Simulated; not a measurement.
Here is a calculation.

Contents of input.yaml:

```yaml
crystal:
  lattice:
    - [3.58633, 0.0, 0.0]
    - [0.0, 3.58633, 0.0]
    - [0.0, 0.0, 2.80932]
  atoms:
    - { symbol: Ti, position: [0.0, 0.0, 0.0] }
    - { symbol: As, position: [0.5, 0.5, 0.0] }
hamiltonian:
  xc: pbe
  pseudopotentials: { kind: paw }
kpoints:
  mp_grid: { grid: [8, 8, 9] }
scf:
  occupations: { method: fermi_dirac, width: 0.05 }
output:
  forces: true
  stress: true
  eigenvalues: true
relax:
  f_tol: 0.01
  max_steps: 40
  cell: { stress_tol: 0.05 }
```

Potentials or basis: built-in PAW.

Command:

```sh
$ dft run input.yaml --threads 2 --pin off --max-ram 5632MiB --backend cpu --events-out ev --progress --plain --runs-dir out
```

Problem. Estimate the relaxed cell.

Solution. a = 3.625 Å, b = 3.625 Å, c = 2.904 Å, α = 90.00°, β = 90.00°, γ = 90.00°.

Problem. Predict the band gap on the k mesh.

Solution. None (metal or under the smearing width).

The path:
```
step  energy change (eV)  largest force (eV/Å)  volume (Å³)
   1              0.0000                0.0000        36.13
   2             -0.0290                0.0000        38.88
   3             -0.0336                0.0000        38.24
   4             -0.0337                0.0000        38.21
   5             -0.0338                0.0000        38.17
   6             -0.0341                0.0000        38.17
```

Caveat: the plane-wave basis is chosen anew once the cell has moved, so the energies of steps on either side of that aren't comparable.

Timing: the PBE cell relaxation behind this (2 atoms in its input) needed 10 s of wall time on 2 threads of Arm Neoverse V1, with a peak memory of 0.36 GiB. The host was shared with other jobs. The program was a development build.
